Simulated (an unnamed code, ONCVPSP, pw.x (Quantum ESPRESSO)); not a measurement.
# Equation-of-state test of one ONCV potential (boron (B))

* Element: B
* Generator: ONCVPSP 4.0.1
* Type: optimised norm-conserving Vanderbilt (ONCV)
* Functional: PBEsol
* Relativity: scalar-relativistic
* Frozen core: [He]
* Valence charge: 3
* Reference configuration: 2s2 2p1
* Partial waves: 2s: rc 1.55 bohr, ncon 4, nbas 8, qcut 4.9 1/bohr, 2 projectors, debl 0.8 Ha; 2p: rc 4.00 bohr, ncon 4, nbas 7, qcut 3.5 1/bohr, 2 projectors, debl 0.9 Ha; d scattering state at 0.15 Ha: rc 3.30 bohr, ncon 3, nbas 7, qcut 3 1/bohr, 2 projectors, debl 3.6 Ha
* Local potential: polynomial inside 1.25 bohr (lpopt 2, dvloc0 0 Ha)
* Core correction: Teter function, fcfact 5, rcfact 1.4

Atomic tests: cutoffs needed: 9.8 Ha and 21 Ha (the cutoffs (Ha) at which the residual kinetic energy of the hardest occupied pseudo-wave falls to 1 and 0.1 mHa per electron) The cutoffs count occupied waves only; projector 2 of the d channel, the hardest unoccupied one, needs 40 Ha at the loose tolerance.; ghost test: no bound ghost flagged; GHOST(+) flagged for d at 82.5 eV; largest excitation error: +699 meV (all-electron minus pseudo) for 2s1 2p0, out of 4 test configurations.

Crystal test: bcc B in pw.x 7.5, no spin, 18³ k-points, Fermi–Dirac smearing 0.01 Ry, cutoffs 50/200 Ry. The reference is all-electron LAPW (unnamed code) with the same functional, mesh and smearing; V0 and B0 come from Birch–Murnaghan fits to the pressures at five volumes. Errors are pseudo minus all-electron; Δ is the rms difference of the E(V) curves that follow from these fits, minima aligned, over ±6 % about the mean V0. Mesh and smearing are coarse, so the numbers serve the comparison and aren't converged zero-temperature values; the lattice is a test structure that the element need not adopt.

All-electron: a0 = 2.298 Å (V0 = 6.07 Å³/atom), B0 = 237.8 GPa.

**Question.** How far does the potential miss the all-electron equation of state?

**Answer.** converged, but broken (pressure over 100 GPa off). The pressure does not cross zero within the volumes sampled, so no fit is given. The largest radius (4.00 bohr) exceeds half the bond length (1.88 bohr), so the spheres overlap, which is one possible source of error among others. The pseudo pressure rises with volume over the whole range, a mechanical instability. A pressure error of this size marks a broken potential; the numbers have no physical meaning.

| V (Å³/atom) | P all-electron (GPa) | P pseudo (GPa) |
| --- | --- | --- |
| 5.793 | 12.35 | -265.37 |
| 5.946 | 5.20 | -264.03 |
| 6.098 | -1.07 | -260.08 |
| 6.250 | -6.52 | -254.09 |
| 6.403 | -11.24 | -246.54 |

**Question.** At the middle volume, how do free energy and pressure move when the wave cutoff is lowered (ecutrho kept at four times it)?

**Answer.**

```tsv
cutoff (Ry)	shift of F (meV/atom)	shift of P (GPa)
22	+30.5	-1.13
30	+17.1	-0.18
40	+10.1	-0.67
```

The 8 pw.x runs together took about 23 s on one core of a shared server CPU.
